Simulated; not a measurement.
A trial cell of H2SeBr, before relaxation:

```
CELL_PARAMETERS angstrom
5.35438 0.00000 0.00000
0.00000 5.35438 0.00000
0.00000 0.00000 2.97464
ATOMIC_POSITIONS crystal
H 0.50000 0.50000 0.00000
H 0.00000 0.00000 0.50000
Se 0.00000 0.00000 0.00000
Br 0.50000 0.50000 0.50000
```

Method: DFT PBE+D3(BJ), scalar-relativistic, plane waves, PAW. Cutoff 420 eV, Gaussian smearing, Γ-centred meshes. Cell and atoms relax first on a coarse mesh and then on a finer one. In between, the cell is made exact in the group found at 0.06 Å. In metals the finer mesh still leaves noise of several meV/atom or more. The steps can't lower the symmetry of their start. No spin polarisation.

A guess keeps its type if space group and coordination stay and the shape of the cell changes little (axis ratios within about 15 %, angles within 6°); the volume may change.

Task: Will the relaxed cell still be of the starting type?

Result: It keeps its type. The symmetry stays P4/mmm (No. 123). The volume per atom grows by 7.8 %, from 21.3 to 23.0 Å³. The shortest distance goes from 1.49 Å (H–Br and H–Se) to 1.67 Å (H–Br and H–Se). The ratio c/a of the conventional cell changes by a factor of 1.15. Counting neighbours within 15 % of an atom's shortest distance, the start has Br 2, H 2, Se 2 and the end Br 2, H 2, Se 2.

Formation energies are uncorrected and refer to the elements' standard structures at the same level (H₂ as a molecule). The references include crystalline Br.

Task: At what energy does it end?

Result: +0.52 eV/atom. A positive value: parting into the elements would lower its energy.

The last run used a 10×10×14 mesh (in the run's order of axes) for its 4-atom cell and Gaussian smearing of 0.10 eV. An odd number of electrons in the primitive cell allows no gap without spin; a larger cell or a magnetic state could open one. The cell is a metal run without spin; a magnetic state may lie lower. With hydrogen, zero-point motion can shift formation energies by some tens of meV/atom. A structure relaxed within its symmetry needn't be a true minimum. Another cell of H2SeBr relaxed alike, in P4/mmm, lies 143 meV/atom lower, so this cell isn't the stable form at this level.

Wall-clock times with 4 atoms in the input, where recorded: PBE+D3(BJ) single point, 1.9 s; PBE+D3(BJ) cell relaxation (3 runs), 13 to 93 s each. They ran on one thread of Intel Xeon at 2.7 GHz. Launch command: `dft run input.yaml --threads 1 --pin off --max-ram 2560MiB --backend cpu --events-out ev --progress --plain --runs-dir out`. This isn't a like-for-like benchmark. The hosts were shared with other jobs. The program was a development build.
